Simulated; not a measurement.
Theory: DFT PBE, scalar-relativistic, plane waves, PAW. Several structures of Sc3I were relaxed, and the powder pattern of one of them was computed from 10° to 70° in 2θ (λ = 1.5406 Å; lines under 1 % are left out).

Cu Kα1 powder pattern (kinematic, no thermal factors).
| 2θ (°) | relative intensity |
| --- | --- |
| 17.70 | 100 |
| 20.58 | 15 |
| 29.01 | 6 |
| 29.52 | 6 |
| 34.41 | 37 |
| 34.85 | 18 |
| 35.83 | 38 |
| 36.69 | 12 |
| 41.87 | 24 |
| 45.43 | 16 |
| 46.48 | 8 |
| 46.74 | 4 |
| 47.43 | 3 |
| 51.42 | 1 |
| 51.74 | 3 |
| 52.70 | 1 |
| 54.96 | 9 |
| 55.27 | 9 |
| 60.12 | 8 |
| 61.28 | 7 |
| 63.20 | 6 |
| 64.05 | 6 |
| 64.25 | 1 |
| 64.61 | 6 |
| 64.81 | 1 |
| 68.39 | 1 |
| 69.20 | 1 |

Question: Which structure gives it?
A. Space group R-3c (No. 167), trigonal, a = 6.738 Å, c = 16.827 Å. Sc has 2 I at 2.81 Å, 4 Sc at 3.31–3.44 Å and 4 Sc at 3.71 Å; I is surrounded by 6 Sc at 2.81 Å.
B. Space group I4/mmm (No. 139), tetragonal, a = 4.408 Å, c = 9.954 Å. Sc on a site of symmetry 4/mmm has 4 I at 3.12 Å and 8 Sc at 3.32 Å; Sc on a site of symmetry -4m2 is surrounded by 4 Sc at 3.12 Å, 4 I at 3.32 Å and 4 Sc at 3.32 Å; I has 4 Sc at 3.12 Å and 8 Sc at 3.32 Å.
C. Space group Pm-3m (No. 221), cubic, a = 4.569 Å. Sc has 4 I at 3.23 Å and 8 Sc at 3.23 Å; I is surrounded by 12 Sc at 3.23 Å.
D. Space group R-3m (No. 166), trigonal, a = 6.151 Å, c = 14.686 Å. Sc has 2 I at 3.02 Å and 4 Sc at 3.08 Å; I is surrounded by 6 Sc at 3.02 Å.

Answer: D. Its strongest line, at 2θ = 17.70°, has d = λ/(2 sin θ) = 5.008 Å and is the (1 0 1) reflection of the conventional R-3m cell with a = 6.151 Å, c = 14.686 Å. The others have their strongest lines at 26.1° (A); 33.9° (B); 34.0° (C).

The cells needn't be stable.
